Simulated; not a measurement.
Method: DFT PBE, scalar-relativistic, plane waves, PAW. Settings: cutoff 420 eV, Γ-centred meshes spaced at most about 0.3 Å⁻¹, and about 0.25 Å⁻¹ or finer for metals (2π included), Gaussian smearing. No spin polarisation.

Each guess is relaxed in cell and atoms at zero pressure, on a coarse mesh first where it starts far from rest and then on a converged one. The steps can't lower the symmetry of the start, but it can rise. Energies are static (0 K, no zero-point motion).

Two unrelaxed guesses for SiGe4W:

A.

```xyz
6
Lattice="3.8383 0.0000 0.0000 0.0000 3.8383 0.0000 0.0000 0.0000 6.7460" Properties=species:S:1:pos:R:3 pbc="T T T"
Si    1.9191    1.9191    3.3730
Ge    1.9191    0.0000    0.0000
Ge    0.0000    1.9191    0.0000
Ge    0.0000    0.0000    1.8464
Ge    0.0000    0.0000    4.8996
W     0.0000    0.0000    0.0000
```

B.

```xyz
6
Lattice="3.8860 -3.9545 0.0000 3.8860 3.9545 0.0000 0.0000 0.0000 3.6199" Properties=species:S:1:pos:R:3 pbc="T T T"
Si    3.8860    0.0000    1.8100
Ge    1.5261    0.0000    1.8100
Ge    6.2459    0.0000    1.8100
Ge    3.8860    1.5636    0.0000
Ge    3.8860   -1.5636    0.0000
W     0.0000    0.0000    0.0000
```

**Question.** Do they relax into the same structure? If not, which is lower?

**Answer.** No. B ends lower, by 0.41 eV/atom. A: P4/mmm at 16.6 Å³/atom → P4/mmm at 27.8 Å³/atom; B: Cmmm at 18.5 Å³/atom → Cmmm at 21.8 Å³/atom. Counting Ge or Si atoms around W (for each partner element, those within 1.25 times its shortest distance or 1.15 times the sum of covalent radii, where it is the nearest in units of that sum or under 1.3), the end of A and the end of B both have W 6. The end of A holds Ge–Ge pairs (shortest 2.32 Å); in the end of B the shortest Ge–Ge distance is 3.51 Å. End of A. Conventional cell: a = 4.793 Å, c = 7.249 Å. Around Si lie 8 Ge at 3.58 Å (long contacts); Ge on a site of symmetry mmm is surrounded by 2 W at 2.40 Å; around W lie 6 Ge at 2.40–2.46 Å; 1 more site not described. End of B. Conventional cell: a = 8.494 Å, b = 8.774 Å, c = 3.514 Å. Around Si lie 6 Ge at 2.49–2.55 Å; around Ge on a site of symmetry m2m lie 2 W at 2.54 Å and 1 Si at 2.55 Å; W is surrounded by 6 Ge at 2.48–2.54 Å; 1 more site not described.

Cells without such a test can be saddle points. Shaken at random and relaxed again, the end of A falls into a cell with space group P1 (No. 1), 0.45 eV/atom lower, so it is a saddle point or a shallow minimum. Neither end is the lowest form computed: that has space group P4/mmm (No. 123) and lies 142 meV/atom below the better end. Even the lowest of the cells shown lies +0.52 eV/atom against the elements. These runs have no spin–orbit coupling, which can matter for W.

Some candidate types were left out of the draw beforehand, so a known form may be missing.
